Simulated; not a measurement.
**YbIr2: single run**

The command:

```bash
dft run input.yaml --threads 1 --pin off --max-ram 2560MiB --backend cpu --events-out ev --progress --plain --runs-dir out
```

The input file (plane waves):

```yaml
crystal:
  lattice:
    - [0.0, 3.699935, 3.699935]
    - [3.699935, 0.0, 3.699935]
    - [3.699935, 3.699935, 0.0]
  atoms:
    - { symbol: Yb, position: [0.0, 0.0, 0.0] }
    - { symbol: Yb, position: [0.25, 0.25, 0.25] }
    - { symbol: Ir, position: [0.625, 0.625, 0.625] }
    - { symbol: Ir, position: [0.125, 0.625, 0.625] }
    - { symbol: Ir, position: [0.625, 0.625, 0.125] }
    - { symbol: Ir, position: [0.625, 0.125, 0.625] }
  symmetry: { tolerance: 0.0003 }
kpoints:
  mp_grid: { grid: [4, 4, 4], shift: [0, 0, 0] }
magnetization:
  spin_polarized: false
scf:
  occupations: { method: cold, width: 0.0515 }
  max_iter: 50
hamiltonian:
  pseudopotentials: { kind: paw }
  xc: r2scan
basis:
  ecutwfc: 500
output:
  forces: true
  stress: true
  eigenvalues: true
total_charge: 6
```

Origin of the cell: a known structure type with other elements, at an estimated volume, so it need not be a known compound.

Output (shortened):

```
Pseudopotentials: kind: paw
Pseudopotential: Yb, paw, valence charge 24, recommended cutoff 500 eV (meta_gga), Yb.paw
Pseudopotential: Ir, paw, valence charge 17, recommended cutoff 500 eV (meta_gga), Ir.paw
Functional definition: r2SCAN
  exchange = r2scan_x(k0 = k0, k1 = k1, a1 = a1)
  correlation = r2scan_c
Crystal: 6 atoms, lattice volume = 101.301 Å³
Basis set: ecut = 500 eV, 2637 PW (Γ), exchange–correlation on 160×160×160 points (64 copies of the dense FFT grid, shifted against one another)
Bands: 66, of which v1, the nominal top of the filled ones, is band 55 counted from 1 (54 counted from 0)
Symmetry: 48 space group operations
Space group: Fd-3m (ITA 227), of the structure as read, at distance tolerance 1.4e-3 Å
[… 7 lines left out …]
Initial density: superposition of atomic densities (chi_scale 0.1, normalization cell)
Functional: x = r2scan, c = r2scan; τ floored in thin density (d = 2e-4 eV/Å³)
SCF iter   1: F=—  HF=-75562.181217 eV  Δρ=2.86e-1  dr2=7.08e1  dr2_τ=1.19e0  defer=2
SCF iter   2: F=—  HF=-75558.818573 eV  S|Δr|=    0.00e0  Δρ=6.85e-1  dr2=5.49e2  dr2_τ=7.63e0  defer=38  recentre
SCF iter   3: F=—  HF=-75553.984632 eV  S|Δr|=    0.00e0  Δρ=2.43e-1  dr2=5.52e1  dr2_τ=8.58e-1  defer=12
SCF iter   4: F=—  HF=-75547.608065 eV  S|Δr|=    0.00e0  Δρ=2.09e-1  dr2=4.24e1  dr2_τ=2.25e-1  defer=42
[… 15 lines left out …]
SCF iter  20: F=—  HF=-75536.421717 eV  S|Δr|=    0.00e0  Δρ=3.46e-5  dr2=1.65e-6  dr2_τ=7.19e-8  defer=31
SCF iter  21: F=—  HF=-75536.421716 eV  S|Δr|=    0.00e0  Δρ=1.50e-5  dr2=2.31e-7  dr2_τ=4.62e-9  defer=31
SCF iter  22: F=—  HF=-75536.421717 eV  S|Δr|=    0.00e0  Δρ=2.69e-5  dr2=8.55e-7  dr2_τ=1.23e-8  recentre
SCF iter  23: F=-75536.421717 eV  HF=-75536.421717 eV  S|Δr|=    0.00e0  Δρ=2.21e-6  dr2=3.41e-9  dr2_τ=1.05e-10
SCF 1 converged in 23 iterations: F = -75536.421717 eV  dr2 = 3.41e-9
SCF converged after 23 iterations
Stability not checked: this state was not tested for a lower state beside it, because cold or Methfessel-Paxton smearing, or corrected tetrahedra, fill the levels in a way that the test cannot read (fill_not_monotonic; […]
Free energy (F): -75536.421717 eV
Harris-Foulkes:  -75536.421717 eV  (|F-HF|=9.17e-10)
Internal energy: -75536.423127 eV  (E = F + TS)
E sigma→0 (E₀):  -75536.422187 eV
[… 22 lines left out …]
  atom   2  Yb    -0.000000    -0.000000    -0.000000
  atom   3  Ir     0.000000     0.000000     0.000000
  atom   4  Ir     0.000000     0.000000    -0.000000
  atom   5  Ir     0.000000    -0.000000     0.000000
  atom   6  Ir     0.000000    -0.000000     0.000000
  max |Σ_I F_I| component: 8.10e-18 eV/Å
--- Stress (GPa, compression-positive) ---
       44.964003      -0.000000      -0.000000
       -0.000000      44.964003       0.000000
       -0.000000      -0.000000      44.964003
  P = ⅓ Tr σ = 44.9640 GPa (449.640 kbar)
```

**Question.** What went wrong?

**Answer.** It holds a charge that the system can't hold: `total_charge` typed as 6. The run converged. Its numbers aren't properties of the system.

It ran for 35 s of wall time on 1 CPU thread(s) of a shared host, from the program's own first density.
